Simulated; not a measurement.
## Al5InAs6: stable or not

The cell was found from a structure generator's guess, not taken from experiment.

All numbers below come from an electronic-structure code, DFT PBE, scalar-relativistic, plane waves, PAW. Cutoff 420 eV, Γ-centred 12×12×2 mesh (12-atom cell), Gaussian smearing of 0.02 eV, no spin polarisation.

```
CELL_PARAMETERS angstrom
4.09147 0.00000 0.00000
-2.04574 3.54332 0.00000
0.00000 0.00000 20.21850
ATOMIC_POSITIONS crystal
Al 0.66667 0.33333 0.16682
Al 0.66667 0.33333 0.49337
Al 0.66667 0.33333 0.83988
Al 0.33333 0.66667 0.00340
Al 0.33333 0.66667 0.33026
In 0.33333 0.66667 0.66824
As 0.66667 0.33333 0.28999
As 0.66667 0.33333 0.61569
As 0.66667 0.33333 0.96315
As 0.33333 0.66667 0.12658
As 0.33333 0.66667 0.45344
As 0.33333 0.66667 0.80019
```

Formation energies are uncorrected and refer to the elements' standard structures at the same level.

Q: These tests were run: energy against the elements; phonons on a 2×2×1 q mesh; elastic tensor. What do they show?

A:

| test | result |
| --- | --- |
| energy against the elements | −0.425 eV/atom |
| phonons on a 2×2×1 q mesh | no imaginary mode on the mesh |
| elastic tensor | least eigenvalue 29 GPa |

It fails none of these tests. Whether a mixture of other phases lies lower isn't tested here.

The reference form of As is held partly by dispersion forces, which this level lacks. The run for the phonons used a 12×12×2 k mesh. The run for the elastic tensor used a 12×12×2 k mesh.

Wall time of the runs, where recorded: PBE single point (12 atoms), 1.9 s; PBE cell relaxation (12 atoms), 21 s; PBE elastic-constant run (12 atoms), 17 min; PBE phonon run, 39 min. They ran on 4 threads of Intel Xeon 6975P-C (Granite Rapids). The times give a sense of scale, and aren't a controlled comparison. The hosts were shared, so the times are rough. The program was a development build.
